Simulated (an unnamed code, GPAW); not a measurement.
HfSeS: PBE in single-zeta orbitals, run from Python

These are simulated results from GPAW 26.7.0, not measurements. The cell was built from a prototype and was relaxed with r2SCAN in plane waves (unnamed code). It may be hypothetical. It is a single sheet, repeated along a and b, with vacuum along c. All runs are without spin polarisation.

In-plane lattice: a = 3.605 Å, b = 3.605 Å, γ = 120.0°; thickness between the outer nuclei 3.21 Å. Hf is surrounded by 3 S at 2.56 Å and 3 Se at 2.70 Å; S is surrounded by 3 Hf at 2.56 Å; Se is surrounded by 3 Hf at 2.70 Å.

The basis is minimal: single zeta, one radial function for each shell that the log's basis lists. It describes the filled bands fairly and the empty ones poorly.

Input script:

```python
import json
from ase import Atoms
from gpaw import GPAW, PW, FermiDirac

atoms = Atoms(['Hf', 'S', 'Se'],
              cell=[[3.60461764, 0.0, 0.0], [-1.80230882, 3.12169044, 0.0], [0.0, 0.0, 31.12698764]],
              scaled_positions=[[0.333333333, 0.666666667, 0.291482159], [0.666666667, 0.333333333, 0.339589302], [0.666666667, 0.333333333, 0.236343026]],
              pbc=True)
calc = GPAW(mode='lcao', basis='sz(dzp)', h=0.2, xc='PBE', kpts={'size': (6, 6, 1), 'gamma': True},
            occupations=FermiDirac(0.02), maxiter=100, legacy_gpaw=True, txt='gpaw.txt')
atoms.calc = calc
res = {'energy': atoms.get_potential_energy(force_consistent=True)}
res['electrons'] = calc.get_number_of_electrons()
res['k'] = calc.get_ibz_k_points().tolist()
res['levels'] = [calc.get_eigenvalues(kpt=i).tolist() for i in range(len(res['k']))]
points = [[0.0, 0.0, 0.0], [0.5, 0.0, 0.0], [0.333333, 0.333333, 0.0], [-0.114583, 0.229167, 0.0], [0.0, 0.411458, 0.0], [0.4, 0.0, 0.0]]
bands = calc.fixed_density(kpts=points, symmetry='off', txt='bands.txt')
res['points'] = [bands.get_eigenvalues(kpt=i).tolist() for i in range(len(points))]
json.dump(res, open('results.json', 'w'))
print('free energy (eV):', round(res['energy'], 5))
```

Command: `python run.py`.

The log gpaw.txt, trimmed of paths, versions and times, then the last line on the terminal. An iter line gives the energy in eV and the logarithms of the changes of orbitals (plane waves alone) and density (c: converged):

```
___ ___ ___ _ _ _
 |   |   |_  | | | |

 | | | | | . | | | |

 |__ |  _|___|_____|  26.7.0
 |___|_|

Input parameters:
  basis: sz(dzp)
  h: 0.2
  kpts: {gamma: True,
         size: (6, 6, 1)}
  maxiter: 100
  mode: lcao
  occupations: {fixmagmom: False,
                name: fermi-dirac,
                width: 0.02}
  xc: PBE

System changes: positions, numbers, cell, pbc, initial_charges, initial_magmoms

Initialize ...

species:
  Hf:
    name:    Hafnium
    Z:       72.0
    valence: 12
    core:    60
    charge:  0.0  # [|e|]
    compensation charges:
      type: gauss
      rc: 0.41  # [Å]
      lmax: 2
    cutoffs:
      filter: 2.36  # [Å]
      core: 4.02  # [Å]
    projectors
    | kind |    occ | energy [eV] | rcut [Å] |

    |------|--------|-------------|----------|

    |   5s |  2.000 |     -66.831 |    1.397 |

    |   6s |  2.000 |      -5.097 |    1.397 |

    |   5p |  6.000 |     -35.599 |    1.307 |

    |   6p |  0.000 |      -1.401 |    1.307 |

    |   5d |  2.000 |      -2.699 |    1.334 |

    |    d |        |      24.513 |    1.334 |

    LCAO basis set for Hf:
      Name: sz(dzp)
      Number of radial functions: 5
      Number of spherical harmonics: 13
        l=0, rc=3.5625 Bohr: 5s-sz confined orbital
        l=0, rc=9.5469 Bohr: 6s-sz confined orbital
        l=1, rc=4.3125 Bohr: 5p-sz confined orbital
        l=1, rc=13.4375 Bohr: 6p-sz confined orbital
        l=2, rc=8.5000 Bohr: 5d-sz confined orbital
      Number of RI-basis functions 0

  S:
    name:    Sulfur
    Z:       16.0
    valence: 6
    core:    10
    charge:  0.0  # [|e|]
    compensation charges:
      type: gauss
      rc: 0.24  # [Å]
      lmax: 2
    cutoffs:
      filter: 1.77  # [Å]
      core: 1.66  # [Å]
    projectors
    | kind |    occ | energy [eV] | rcut [Å] |

    |------|--------|-------------|----------|

    |   3s |  2.000 |     -17.254 |    0.974 |

    |   3p |  4.000 |      -7.008 |    0.979 |

    |    s |        |       9.957 |    0.974 |

    |    p |        |      20.203 |    0.979 |

    |    d |        |       0.000 |    0.900 |

    LCAO basis set for S:
      Name: sz(dzp)
      Number of radial functions: 2
      Number of spherical harmonics: 4
        l=0, rc=5.5156 Bohr: 3s-sz confined orbital
        l=1, rc=6.9375 Bohr: 3p-sz confined orbital
      Number of RI-basis functions 0

  Se:
    name:    Selenium
    Z:       34.0
    valence: 6
    core:    28
    charge:  0.0  # [|e|]
    compensation charges:
      type: gauss
      rc: 0.27  # [Å]
      lmax: 2
    cutoffs:
      filter: 1.77  # [Å]
      core: 2.67  # [Å]
    projectors
    | kind |    occ | energy [eV] | rcut [Å] |

    |------|--------|-------------|----------|

    |   4s |  2.000 |     -17.277 |    0.847 |

    |   4p |  4.000 |      -6.512 |    1.005 |

    |    s |        |       9.935 |    0.847 |

    |    p |        |      20.699 |    1.005 |

    |    d |        |       0.000 |    0.847 |

    LCAO basis set for Se:
      Name: sz(dzp)
      Number of radial functions: 2
      Number of spherical harmonics: 4
        l=0, rc=5.7344 Bohr: 4s-sz confined orbital
        l=1, rc=7.2656 Bohr: 4p-sz confined orbital
      Number of RI-basis functions 0

Reference energy: -486847.267303  # eV

Spin-paired calculation

Convergence criteria:
 Maximum [total energy] change in last 3 cyles: 0.0005 eV / valence electron
 Maximum integral of absolute [dens]ity change: 0.0001 electrons / valence electron
 Maximum integral of absolute [eigenst]ate change: 4e-08 eV^2 / valence electron
 Maximum number of scf [iter]ations: 100
 (Square brackets indicate name in SCF output, whereas a 'c' in
 the SCF output indicates the quantity has converged.)

Symmetries present (total): 2

  ( 1  0  0)  (-1  0  0)
  ( 0  1  0)  ( 1  1  0)
  ( 0  0  1)  ( 0  0  1)

36 k-points: 6 x 6 x 1 Monkhorst-Pack grid + [1/12,1/12,0.000000]
13 k-points in the irreducible part of the Brillouin zone
       k-points in crystal coordinates                weights
   0:     0.00000000    0.00000000    0.00000000          1/36
   1:     0.00000000    0.16666667    0.00000000          2/36
   2:     0.00000000    0.33333333    0.00000000          2/36
   3:     0.00000000    0.50000000    0.00000000          1/36
   4:     0.16666667    0.00000000    0.00000000          4/36
   5:     0.16666667    0.16666667    0.00000000          4/36
   6:     0.16666667    0.50000000    0.00000000          4/36
   7:     0.33333333   -0.16666667    0.00000000          2/36
   8:     0.33333333    0.00000000    0.00000000          4/36
   9:     0.33333333    0.33333333    0.00000000          2/36
          ...
  12:     0.50000000    0.50000000    0.00000000          2/36

Wave functions: LCAO
  Diagonalizer: Serial LAPACK
  Atomic Correction: dense with blas
  Data-type: complex

Occupation numbers: Fermi-Dirac:
  width: 0.0200  # eV

Eigensolver
   LCAO using direct dense diagonalizer

Densities:
  Coarse grid: 16*16*156 grid
  Fine grid: 32*32*312 grid
  Total Charge: 0.000000

Density mixing:
  Method: separate
  Backend: msr1
  Linear mixing parameter: 0.05
  old densities: 10
  Width of damping distribution: 1.1
  Damping of long wavelength oscillations: 20

Hamiltonian:
  XC and Coulomb potentials evaluated on a 32*32*312 grid
  Using the PBE Exchange-Correlation functional
  Interpolation: tri-quintic (5. degree polynomial)
  Poisson solver: FastPoissonSolver using
    Stencil: 8*3+1=25 point O(h^6) finite-difference Laplacian
    FFT axes: [np.int64(0), np.int64(1), np.int64(2)]
    FST axes: []

XC parameters: PBE with 2 nearest neighbor stencil

Total number of cores used: 1

Number of atoms: 3
Number of atomic orbitals: 21
Number of bands in calculation: 19
Number of valence electrons: 24
Bands to converge: occupied
Positions:
   0 Hf    -0.000000    2.081127    9.072962    ( 0.0000,  0.0000,  0.0000)
   1 S      1.802309    1.040563   10.570392    ( 0.0000,  0.0000,  0.0000)
   2 Se     1.802309    1.040563    7.356646    ( 0.0000,  0.0000,  0.0000)

Unit cell:
           periodic     x           y           z      points  spacing
  1. axis:    yes    3.604618    0.000000    0.000000    16     0.1951
  2. axis:    yes   -1.802309    3.121690    0.000000    16     0.1951
  3. axis:    yes    0.000000    0.000000   31.126988   156     0.1995

  Lengths:   3.604618   3.604618  31.126988
  Angles:   90.000000  90.000000 120.000000

Effective grid spacing dv^(1/3) = 0.2062

iter:   1   -17.281600        c
iter:   2   -17.038710        c -1.15
iter:   3   -16.590861        c -1.21
iter:   4   -16.834598        c -1.61
iter:   5   -16.579719        c -1.46
iter:   6   -16.561066        c -1.93
iter:   7   -16.561045        c -2.74
iter:   8   -16.560732c       c -2.90
iter:   9   -16.560714c       c -3.48
iter:  10   -16.560712c       c -3.90
iter:  11   -16.560712c       c -4.57c

Converged after 11 iterations.

Energy contributions relative to reference atoms: (reference = -486847.267303)

Kinetic:         +5.527846
Potential:       -6.969173
External:        +0.000000
XC:             -15.278224
Entropy (-ST):   -0.000000
Local:           +0.158839
SIC:             +0.000000
--------------------------
Free energy:    -16.560712
Extrapolated:   -16.560712

Showing only first 2 kpts
 Kpt  Band  Eigenvalues  Occupancy
  0    10     -5.37443    2.00000
  0    11     -5.24895    2.00000
  0    12     -2.28631    0.00000
  0    13     -0.92310    0.00000

  1    10     -5.72013    2.00000
  1    11     -4.97608    2.00000
  1    12     -3.16032    0.00000
  1    13     -1.05866    0.00000

Fermi level: -4.53863

Gap: 0.849 eV
Transition (v -> c):
  (s=0, k=7, n=11, [0.33, -0.17, 0.00]) -> (s=0, k=8, n=12, [0.33, 0.00, 0.00])
Direct/indirect transitions are different
Direct gap: 1.035 eV
Transition at: (s=0, k=8, n=11, [0.33, 0.00, 0.00])

free energy (eV): -16.56071
```

The gap in the log is over the mesh alone; results.json adds the listed points. PBE in single-zeta orbitals gives a gap of 0.73 eV. On the same cell, plane-wave PBE (unnamed code, 12×12×1 k points and the special points) gives a gap of 0.97 eV and r2SCAN a gap of 1.29 eV; on shared hosts these took about 20 and 48 core-seconds on the 3-atom cell. Spin-orbit coupling, left out in all these runs, can cut or reorder the gap by tenths of an eV, up to about 1 eV with Pb or Bi.

No spin-orbit coupling is included; it can move band edges with weight on the heavy atoms by tenths of an eV.
